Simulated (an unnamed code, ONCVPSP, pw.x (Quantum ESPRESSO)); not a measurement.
# Equation-of-state test of one ONCV potential (N (Z = 7))

nitrogen (N), optimised norm-conserving Vanderbilt (ONCV), made with ONCVPSP 4.0.1.1 (patched build) (PBE, scalar-relativistic). Core [He], reference 2s2 2p3. Waves: 2s: rc 1.10 bohr, ncon 3, nbas 7, qcut 7.2 1/bohr, local; 2p: rc 2.40 bohr, ncon 3, nbas 8, qcut 4.7 1/bohr, 2 projectors, debl 3.3 Ha; d scattering state at 0.11 Ha: rc 2.25 bohr, ncon 4, nbas 6, qcut 4 1/bohr, 1 projector. Local part: the s channel. Core correction: Teter function, fcfact 2.5, rcfact 1.05.

Crystal test: fcc N in pw.x 7.5, no spin, 18³ k-points, Fermi–Dirac smearing 0.01 Ry, cutoffs 95/380 Ry. The reference is all-electron LAPW (unnamed code) with the same functional, mesh and smearing; V0 and B0 come from Birch–Murnaghan fits to the pressures at five volumes. Errors are pseudo minus all-electron; Δ is the rms difference of the E(V) curves that follow from these fits, minima aligned, over ±6 % about the mean V0. Mesh and smearing are coarse, so the numbers serve the comparison and aren't converged zero-temperature values; the lattice is a test structure that the element need not adopt. Spin polarisation is left out.

All-electron: a0 = 3.123 Å (V0 = 7.61 Å³/atom), B0 = 177.0 GPa.

**Question.** How far does the potential miss the all-electron equation of state?

**Answer.** mean pressure error (GPa): +10.98. The pressure does not cross zero within the volumes sampled, so no fit is given. The largest radius (2.40 bohr) exceeds half the bond length (2.09 bohr), so the spheres overlap, which is one possible source of error among others. This is a poor potential for the solid. Atomic configuration tests: 1 of 4 tests not solved or not reliable.

```csv
V (Å³/atom),P all-electron (GPa),P pseudo (GPa)
7.222,10.44,23.37
7.412,5.03,16.90
7.602,0.28,11.17
7.792,-3.90,6.10
7.982,-7.58,1.64
```

**Question.** At the middle volume, how do free energy and pressure move when the wave cutoff is lowered (ecutrho kept at four times it)?

**Answer.**

| cutoff (Ry) | shift of F (meV/atom) | shift of P (GPa) |
| --- | --- | --- |
| 43 | +50.7 | -5.89 |
| 57 | +4.0 | -0.21 |
| 76 | +2.2 | -0.20 |

The run at the middle volume (195 k-points, 6 iterations) took about 17 s on one core of a shared host (Intel(R) Xeon(R) Processor @ 2.60GHz, 24 threads, 31 GiB, load 4).
